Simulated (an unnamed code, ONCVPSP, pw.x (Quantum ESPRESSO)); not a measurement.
What a changed setting does to a pw.x run (fcc Th)

Potential: optimised norm-conserving Vanderbilt (ONCV), ONCVPSP 4.0.1.1 (patched build), PBE; core [Xe] 4f14 5d10, reference 6s2 6p6 6d2 7s2; waves: 6s+7s: rc 2.55 bohr, ncon 4, nbas 9, qcut 4.8 1/bohr, 2 projectors; 6p: rc 2.20 bohr, ncon 4, nbas 7, qcut 3.1 1/bohr, 2 projectors, debl 3.1 Ha; 6d: rc 2.70 bohr, ncon 4, nbas 7, qcut 4.1 1/bohr, 3 projectors, debl 1.6 Ha; f scattering state at 0.06 Ha: rc 2.75 bohr, ncon 3, nbas 8, qcut 4.4 1/bohr, 2 projectors, debl 1.8 Ha; local part: polynomial inside 2.00 bohr (lpopt 5, dvloc0 4 Ha); core correction: Teter function, fcfact 5, rcfact 1.3. In the f channel the program set the typed energies aside and used -0.140, 1.660 Ha.

The reference run (k-mesh 11³, cutoffs 75/300 Ry, Fermi–Dirac 0.01 Ry, mixing_beta 0.4, conv_thr 1e-9, no spin) gives -1.66 GPa at 32.879 Å³/atom, where all-electron LAPW gives -1.02 GPa. This run, with its own iteration cap, changes smearing to gauss.

```
&control
  calculation='scf', prefix='x', pseudo_dir='./', outdir='./tmp', tstress=.true., disk_io='none'
/
&system
  ibrav=0, nat=1, ntyp=1, ecutwfc=75, ecutrho=300, nbnd=14,
  occupations='smearing', smearing='gauss', degauss=0.01
/
&electrons
  conv_thr=1e-09, mixing_beta=0.4, electron_maxstep=60
/
ATOMIC_SPECIES
Th 1.0 Th.UPF
CELL_PARAMETERS angstrom
  0.00000000 2.54270631 2.54270631
  2.54270631 0.00000000 2.54270631
  2.54270631 2.54270631 0.00000000
ATOMIC_POSITIONS crystal
Th 0.0000 0.0000 0.0000
K_POINTS automatic
11 11 11 0 0 0
```

```bash
pw.x < Th.scf.in > Th.scf.out
```

Problem. How does the run end?

Solution. It converges in 7 iterations; the free energy moves by +40.6 meV/atom and the pressure by -0.19 GPa. Gaussian smearing of the same width is narrower in effect than Fermi–Dirac, so its quadratic term in F is smaller.

```
Message from routine setup:
     using ibrav=0 with symmetry is DISCOURAGED, use correct ibrav instead
     lattice parameter (alat)  =       6.7953  a.u.
     unit-cell volume          =     221.8785 (a.u.)^3
     number of electrons       =        12.00
     number of Kohn-Sham states=           14
     kinetic-energy cutoff     =      75.0000  Ry
     charge density cutoff     =     300.0000  Ry
     scf convergence threshold =      1.0E-09
     Exchange-correlation= PBE
     number of k points=    56  Gaussian smearing, width (Ry)=  0.0100
     iteration #  1     ecut=    75.00 Ry     beta= 0.40
     total energy              =     -79.28875225 Ry
     estimated scf accuracy    <       0.00291030 Ry
     iteration #  2     ecut=    75.00 Ry     beta= 0.40
     total energy              =     -79.28898781 Ry
     estimated scf accuracy    <       0.00081530 Ry
     iteration #  3     ecut=    75.00 Ry     beta= 0.40
     total energy              =     -79.28907730 Ry
     estimated scf accuracy    <       0.00007230 Ry
     iteration #  4     ecut=    75.00 Ry     beta= 0.40
     total energy              =     -79.28908268 Ry
     estimated scf accuracy    <       0.00000150 Ry
     iteration #  5     ecut=    75.00 Ry     beta= 0.40
     total energy              =     -79.28908287 Ry
     estimated scf accuracy    <       0.00000041 Ry
     iteration #  6     ecut=    75.00 Ry     beta= 0.40
     total energy              =     -79.28908297 Ry
     estimated scf accuracy    <          5.7E-09 Ry
     iteration #  7     ecut=    75.00 Ry     beta= 0.40
     the Fermi energy is    15.2363 ev
!    total energy              =     -79.28908297 Ry
     estimated scf accuracy    <          3.5E-10 Ry
     smearing contrib. (-TS)   =      -0.00111522 Ry
     The total energy is F=E-TS. E is the sum of the following terms:
     one-electron contribution =       0.91307016 Ry
     hartree contribution      =       6.07955690 Ry
     xc contribution           =     -17.57949272 Ry
     ewald contribution        =     -68.70110209 Ry
     convergence has been achieved in   7 iterations
          total   stress  (Ry/bohr**3)                   (kbar)     P=      -18.46
     Message from routine punch:
     Nothing written, as per user request (disk_io='none')
```

The run took about 54 s on one core of a shared host (Neoverse-N1, 64 threads, 124 GiB, load 64).

Quantum ESPRESSO was version 7.5.
